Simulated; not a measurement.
## Sc/BP/Sc: current against voltage

Aim: the current through Sc/BP/Sc at finite bias, with the potential solved under that bias. Both electrodes are Sc hcp(0001); the barrier is BP zinc blende(111) (whole bilayers). In the first transport cell, after relaxation, the nearest pair of electrode and barrier is Sc–P at 2.69 Å, along the normal, at the lower face and Sc–B at 2.43 Å, along the normal, at the upper one. All share a net of side 3.269 Å, which strains the lower electrode by -1.5 % and the barrier by +1.6 %, against typed lattice constants near PBE's. The first steps treat the bulk electrodes alone.

Calculated with an electronic-structure code; PBE DFT, plane waves, PAW files, in the first sound run; inputs show where later runs differ.

### 1. The structure

It takes space group P6_3/mmc (No. 194, hexagonal). The conventional cell has a = 3.269 Å, b = 3.269 Å, c = 5.215 Å, α = 90.00°, β = 90.00°, γ = 120.00°. Nearest to Sc lie 12 Sc at 3.22 to 3.27 Å.

As a file:

```cif
data_structure
_symmetry_space_group_name_H-M 'P6_3/mmc'
_symmetry_Int_Tables_number 194
_cell_length_a 3.2690
_cell_length_b 3.2690
_cell_length_c 5.2155
_cell_angle_alpha 90.000
_cell_angle_beta 90.000
_cell_angle_gamma 120.000
_cell_volume 48.27
loop_
_atom_site_label
_atom_site_type_symbol
_atom_site_symmetry_multiplicity
_atom_site_Wyckoff_symbol
_atom_site_fract_x
_atom_site_fract_y
_atom_site_fract_z
_atom_site_occupancy
Sc1 Sc 2 d 0.33333 0.66667 0.75000 1
```

### 2. The strained electrode

The electrode is held to the junction's net and relaxed along the normal; its spacing is used for the ideal lead layers.

The input, input.yaml:

```yaml
crystal:
  lattice:
    - [3.269, 0.0, 0.0]
    - [-1.6345, 2.831037045, 0.0]
    - [0.0, 0.0, 5.2154855422]
  atoms:
    - { symbol: Sc, position: [0.0, 0.0, 0.0] }
    - { symbol: Sc, position: [0.3333333333, 0.6666666667, 0.5] }
kpoints:
  mp_grid: { grid: [12, 12, 6] }
scf:
  occupations: { method: fermi_dirac, width: 0.1 }
  max_iter: 150
hamiltonian:
  xc: pbe
relax:
  f_tol: 0.01
  max_steps: 40
  cell: { fix: [a, b, angles] }
```

Launch:

```
$ dft run input.yaml --threads 4 --pin off --max-ram 16384MiB --backend cpu --events-out ev --progress --plain --runs-dir out
```

Numbers of over 12 decimals in the logs are rounded to 6 here.

The program printed:

```text
Engine: dft, aarch64-unknown-linux-gnu
Pseudopotentials: kind: paw
Pseudopotential: Sc, paw, valence charge 11, recommended cutoff 420 eV (normal), Sc.paw
Functional definition: PBE
  parameter kappa = 0.804
  parameter beta = 0.066725
  exchange = pbe_x(kappa = kappa, mu = beta*pi^2/3)
  correlation = pbe_c(beta = beta)
Crystal: 2 atoms, lattice volume = 48.268 Å³
Basis set: ecut = 420 eV, 965 PW (Γ), exchange–correlation on 48×48×72 points (8 copies of the dense FFT grid, shifted against one another)
Bands: 15, of which v1, the nominal top of the filled ones, is band 11 counted from 1 (10 counted from 0)
Symmetry: 24 space group operations
Space group: P63/mmc (ITA 194), of the structure as read, at distance tolerance 3.6e-5 Å
k-points: 76 of 864
Non-local potential: Sc, projectors of the file, l = 0: 3, l = 1: 2, l = 2: 3, l = 3: 1
PAW form: soft (Blöchl's): semilocal exchange-correlation on the pseudo side does not see the compensation charge
PAW one-centre angular grid: Sc, 590 points (default); XC on 64 Gauss nodes
Initial density: superposition of atomic densities (neutral atoms: chi_scale 0, normalization atom), corrected by the library's trained network
Initial wavefunctions: pseudopotential atomic-orbital guess
Functional: x = pbe(κ = 0.804, μ = 0.219515), c = pbe(β = 0.066725)
SCF iter   1: F=—  HF=-4271.675701 eV  |F-HF|=—  |Δ(HF+E_count)|=         —  Δρ=1.93e-3  dr2=1.78e-3  ethr=1.77e-3  ⟨swp⟩=3.1  Hψ=4698  notcnv=0
preconditioner: auto → none  [metal: Δε(μ)=0.007 eV  Ē_g=2.524 eV  σ=0.100 eV  W_gap=0.02  n_scr=8 (ndim 8)  ℏωp=13.1 eV  f_vac=0.000  D(μ)=3.92/eV (n_scr^D=36)  sad-step TF]
SCF iter   2: F=—  HF=-4271.675149 eV  |F-HF|=—  |Δ(HF+E_count)|=   5.53e-4  Δρ=1.22e-3  dr2=7.85e-4  ethr=8.10e-6  ⟨swp⟩=1.1  Hψ=1774  notcnv=0
SCF iter   3: F=—  HF=-4271.675190 eV  |F-HF|=—  |Δ(HF+E_count)|=   4.16e-5  Δρ=1.42e-4  dr2=8.84e-6  ethr=3.57e-6  ⟨swp⟩=2.0  Hψ=1358  notcnv=0
SCF iter   4: F=—  HF=-4271.675142 eV  |F-HF|=—  |Δ(HF+E_count)|=   4.79e-5  Δρ=2.88e-5  dr2=2.34e-7  ethr=4.02e-8  ⟨swp⟩=2.3  Hψ=1962  notcnv=0
iter 5 did not close the SCF: its close was put off for the readings that it lacked (scf_convergence_deferred on its scf_iter line)
SCF iter   5: F=-4271.675142 eV  HF=-4271.675142 eV  |F-HF|=5.01e-9  |Δ(HF+E_count)|=   7.00e-8  Δρ=5.64e-6  dr2=6.29e-9  ethr=1.06e-9  ⟨swp⟩=2.1  Hψ=1903  notcnv=0
SCF iter   6: F=-4271.675142 eV  HF=-4271.675142 eV  |F-HF|=8.19e-12  |Δ(HF+E_count)|=   5.98e-9  Δρ=9.19e-7  dr2=2.99e-10  ethr=2.86e-11  ⟨swp⟩=1.0  Hψ=3487  notcnv=0
SCF 1 converged in 6 iterations: F = -4271.675142 eV  dr2 = 2.99e-10
  greatest PAW one-centre occupation: 0.998 electrons in one spin orbital (limit 2), on the Sc atom at site 1 (counted from 0), in its partial waves of l = 0
relax step   1: F+E_penalty+E_count = -4271.67514247 eV  Δ(F+E_penalty+E_count) = +0.000e0 eV  max|allowed force component| = 1.388e-16 eV/Å  Δτ_max = 0.0000 Å  P = +1.396 GPa  Ω = 48.268 Å³  fix = [a, b, alpha, beta, gamma]  reactions: a +1.939, b +1.939 GPa  (6 SCF iters, dr2 threshold 1.00e-7 eV, accepted)
Crystal: 2 atoms, lattice volume = 48.411 Å³
Initial density: handed on by an earlier stage of this run
Initial wavefunctions: those handed on with the density
iter 1 solved again at ethr=5.07e-9 eV; its pass at ethr=3.10e-3 eV (dr2=1.12e-6 eV) is discarded
SCF iter   1: F=—  HF=-4271.675307 eV  |F-HF|=—  |Δ(HF+E_count)|=         —  Δρ=8.57e-5  dr2=2.10e-6  ethr=5.07e-9  ⟨swp⟩=3.1  Hψ=8272  notcnv=0
preconditioner: auto → none  [metal: Δε(μ)=0.011 eV  Ē_g=2.513 eV  σ=0.100 eV  W_gap=0.03  n_scr=8 (ndim 8)  ℏωp=13.1 eV  f_vac=0.000  D(μ)=3.96/eV (n_scr^D=42)]
SCF iter   2: F=—  HF=-4271.675266 eV  |F-HF|=—  |Δ(HF+E_count)|=   4.12e-5  Δρ=3.99e-5  dr2=3.89e-7  ethr=5.07e-9  ⟨swp⟩=2.1  Hψ=1545  notcnv=0
iter 3 did not close the SCF: its close was put off for the readings that it lacked (scf_convergence_deferred on its scf_iter line)
SCF iter   3: F=-4271.675266 eV  HF=-4271.675266 eV  |F-HF|=5.53e-9  |Δ(HF+E_count)|=   2.77e-7  Δρ=4.98e-6  dr2=5.42e-9  ethr=1.77e-9  ⟨swp⟩=2.0  Hψ=1369  notcnv=0
iter 4 did not close the SCF: its close was put off for the readings that it lacked (scf_convergence_deferred on its scf_iter line)
SCF iter   4: F=-4271.675266 eV  HF=-4271.675266 eV  |F-HF|=9.09e-12  |Δ(HF+E_count)|=   6.18e-9  Δρ=2.10e-7  dr2=8.96e-12  ethr=2.46e-11  ⟨swp⟩=2.3  Hψ=1762  notcnv=0
iter 5 did not close the SCF: its close was put off for the readings that it lacked (scf_convergence_deferred on its scf_iter line)
SCF iter   5: F=-4271.675266 eV  HF=-4271.675266 eV  |F-HF|=1.82e-12  |Δ(HF+E_count)|=  1.09e-11  Δρ=2.58e-8  dr2=8.27e-14  ethr=1.00e-12  ⟨swp⟩=1.0  Hψ=1144  notcnv=0
iter 6 did not close the SCF: its close was put off for the readings that it lacked (scf_convergence_deferred on its scf_iter line)
SCF iter   6: F=-4271.675266 eV  HF=-4271.675266 eV  |F-HF|=9.09e-13  |Δ(HF+E_count)|=  1.82e-12  Δρ=6.14e-9  dr2=1.68e-14  ethr=1.00e-12  ⟨swp⟩=1.0  Hψ=1140  notcnv=0
SCF iter   7: F=-4271.675266 eV  HF=-4271.675266 eV  |F-HF|=9.09e-13  |Δ(HF+E_count)|=  1.82e-12  Δρ=1.35e-9  dr2=7.10e-16  ethr=1.00e-12  ⟨swp⟩=1.0  Hψ=2584  notcnv=0
SCF 2 converged in 7 iterations: F = -4271.675266 eV  dr2 = 7.10e-16
relax step   2: F+E_penalty+E_count = -4271.67526583 eV  Δ(F+E_penalty+E_count) = -1.234e-4 eV  max|allowed force component| = 1.642e-16 eV/Å  Δτ_max = 0.0000 Å  P = +1.233 GPa  Ω = 48.411 Å³  energy of the carried Pulay correction = -2.159e-5 eV  fix = [a, b, alpha, beta, gamma]  reactions: a +1.843, b +1.843 GPa  (7 SCF iters, dr2 threshold 2.00e-7 eV, accepted)
Initial wavefunctions: pseudopotential atomic-orbital guess (no wavefunctions were taken with the density)
iter 1 solved again at ethr=1.52e-9 eV; its pass at ethr=3.10e-3 eV (dr2=3.34e-7 eV) is discarded
SCF iter   1: F=—  HF=-4271.675327 eV  |F-HF|=—  |Δ(HF+E_count)|=         —  Δρ=5.19e-6  dr2=1.72e-9  ethr=1.52e-9  ⟨swp⟩=3.0  Hψ=7995  notcnv=0
SCF iter   2: F=—  HF=-4271.675286 eV  |F-HF|=—  |Δ(HF+E_count)|=   4.17e-5  Δρ=2.32e-6  dr2=3.11e-10  ethr=7.82e-12  ⟨swp⟩=2.0  Hψ=2061  notcnv=0
iter 3 did not close the SCF: its close was put off for the readings that it lacked (scf_convergence_deferred on its scf_iter line)
SCF iter   3: F=-4271.675286 eV  HF=-4271.675286 eV  |F-HF|=1.46e-11  |Δ(HF+E_count)|=  5.89e-10  Δρ=3.79e-7  dr2=9.21e-12  ethr=1.42e-12  ⟨swp⟩=2.3  Hψ=1964  notcnv=0
iter 4 did not close the SCF: its close was put off for the readings that it lacked (scf_convergence_deferred on its scf_iter line)
SCF iter   4: F=-4271.675286 eV  HF=-4271.675286 eV  |F-HF|=1.82e-12  |Δ(HF+E_count)|=  1.64e-11  Δρ=4.29e-8  dr2=1.84e-13  ethr=1.00e-12  ⟨swp⟩=1.0  Hψ=1140  notcnv=0
iter 5 did not close the SCF: its close was put off for the readings that it lacked (scf_convergence_deferred on its scf_iter line)
SCF iter   5: F=-4271.675286 eV  HF=-4271.675286 eV  |F-HF|=0.00e0  |Δ(HF+E_count)|=  9.09e-13  Δρ=4.83e-9  dr2=8.05e-15  ethr=1.00e-12  ⟨swp⟩=1.0  Hψ=1140  notcnv=0
iter 6 did not close the SCF: its close was put off for the readings that it lacked (scf_convergence_deferred on its scf_iter line)
SCF iter   6: F=-4271.675286 eV  HF=-4271.675286 eV  |F-HF|=9.09e-13  |Δ(HF+E_count)|=    0.00e0  Δρ=8.31e-10  dr2=2.00e-16  ethr=1.00e-12  ⟨swp⟩=1.0  Hψ=1140  notcnv=0
SCF iter   7: F=-4271.675286 eV  HF=-4271.675286 eV  |F-HF|=9.09e-13  |Δ(HF+E_count)|=    0.00e0  Δρ=1.65e-10  dr2=5.23e-18  ethr=1.00e-12  ⟨swp⟩=1.0  Hψ=2584  notcnv=0
SCF 3 converged in 7 iterations: F = -4271.675286 eV  dr2 = 5.23e-18
relax step   3: F+E_penalty+E_count = -4271.67528553 eV  Δ(F+E_penalty+E_count) = -1.970e-5 eV  max|allowed force component| = 1.642e-16 eV/Å  Δτ_max = 0.0000 Å  P = +1.233 GPa  Ω = 48.411 Å³  fix = [a, b, alpha, beta, gamma]  reactions: a +1.843, b +1.843 GPa  stress off target by 1.39e-2 GPa on what of the cell is left free  SCF on the basis re-selected at this cell (its energy is not comparable with the rows above)  (7 SCF iters)
basis re-selected at this cell: Δ(F+E_penalty+E_count) = -1.970e-5 eV, ΔP = -0.000 GPa vs the last step (what re-selecting the basis moved, of the pressure what is left beyond the Pulay correction that the steps carried, after the strain that the cell walked since its last selection, with what the two solves' SCF thresholds leave and, on support functions, any second-order correction that the steps lacked; it is no m [...]
SCF converged after 7 iterations
Free energy (F): -4271.675286 eV
Harris-Foulkes:  -4271.675286 eV  (|F-HF|=9.09e-13)
Internal energy: -4271.548833 eV  (E = F + TS)
E sigma→0 (E₀):  -4271.612059 eV
Entropy (-TS):   -0.126453 eV (-63.226 meV/atom)
Fermi energy:    9.470888 eV
--- Per-component energies (eV) ---
  E_band       = -332.072489
  E_kinetic    = 521.232042
  E_local      = -1671.186679  (includes V_loc(G=0)·N_el)
  E_nonlocal   = 166.613757
  E_hartree    = 570.612768
  E_xc         = -208.285536
  E_vxc        = -257.796211  (∫ρ·V_xc dr)
  E_paw        = -1911.026115  (= ΣΔE_a)
  E_vpaw       = -232.160956  (= ΣTr[D̂ρ^β])
  E_aug_tail   = 0.000022  (compensation charges beyond the density's cutoff)
  E_ewald      = -1739.509091
  E_smearing   = -0.126453  (= −TS)
  E_closure    = -0.000000  (closes the sum)
  Σ components = -4271.675286   (vs F -4271.675286, Δ=0.00e0)
--- Forces (eV/Å), atoms counted from 1 ---
  atom   1  Sc    -0.00000000    -0.00000000    -0.00000000
  atom   2  Sc    -0.00000000     0.00000000     0.00000000
  max |Σ_I F_I| component: 3.70e-17 eV/Å
--- Stress (GPa, compression-positive) ---
        1.843072      -0.000000       0.000000
       -0.000000       1.843072      -0.000000
        0.000000      -0.000000       0.013896
  P = ⅓ Tr σ = 1.2333 GPa (12.333 kbar)
--- Relaxed structure (2 steps of the walk, 2 accepted, 1 SCFs on fresh bases) ---
  F+E_penalty+E_count = -4271.67528553 eV   max|allowed force component| = 1.642e-16 eV/Å   (the final SCF, on the basis selected at the relaxed cell)
  cell:  # Å, volume = 48.4109 Å³
    - [3.269000, 0, 0]
    - [-1.634500, 2.831037, 0]
    - [0, 0, 5.230974]
  atoms:
    - { symbol: Sc, position: [9.251858539620023e-18, -5.08852219630634e-17, 0] }
    - { symbol: Sc, position: [0.333333, 0.666667, 0.5] }
```

The job ended after 2.5 s (4 threads of Arm Neoverse V2, shared host; peak memory 0.37 GiB; 7.2 s of CPU time).

The steps of the relaxation:

```csv
step,energy less that of the first step (eV),largest force component (eV/Å),pressure (GPa),volume (Å³)
1,0.0000,0.0000,1.40,48.27
2,-0.0001,0.0000,1.23,48.41
3*,-0.0001,0.0000,1.23,48.41
```

Relaxation steps marked * repeat the geometry before them on a plane-wave basis chosen anew for their cell, so energy and pressure can jump there.

The run keeps the 24 symmetry operations that it works with, so distortions that break them were not tested.

```csv
"conventional cell, symmetrised",before,after,change
a (Å),3.269,3.269,+0.0 %
b (Å),3.269,3.269,+0.0 %
c (Å),5.215,5.231,+0.3 %
volume (Å³/atom),24.13,24.21,+0.3 %
```

Final coordinates:

```xyz
2
Lattice="3.2690 0.0000 0.0000 -1.6345 2.8310 0.0000 0.0000 0.0000 5.2310" Properties=species:S:1:pos:R:3 pbc="T T T"
Sc    0.0000    0.0000    0.0000
Sc    0.0000    1.8874    2.6155
```

Numbers from this step:

| Item | Value |
| --- | --- |
| free energy | -4271.6753 eV |
| Fermi energy | 9.471 eV |
| pressure | 1.233 GPa |

The cell grew by 0.3 % in volume.

(Part 1 of 4 ends here.)

[Logs are printed without paths, hosts, clocks, repeated set-up lines and the standing remarks that a program may print on its own settings, such as how far it seeks lower states.]

[Hosts, paths, dates, database ids (printed as entryN), source tags and the programs' standing remarks are cut or masked in the printed files.]
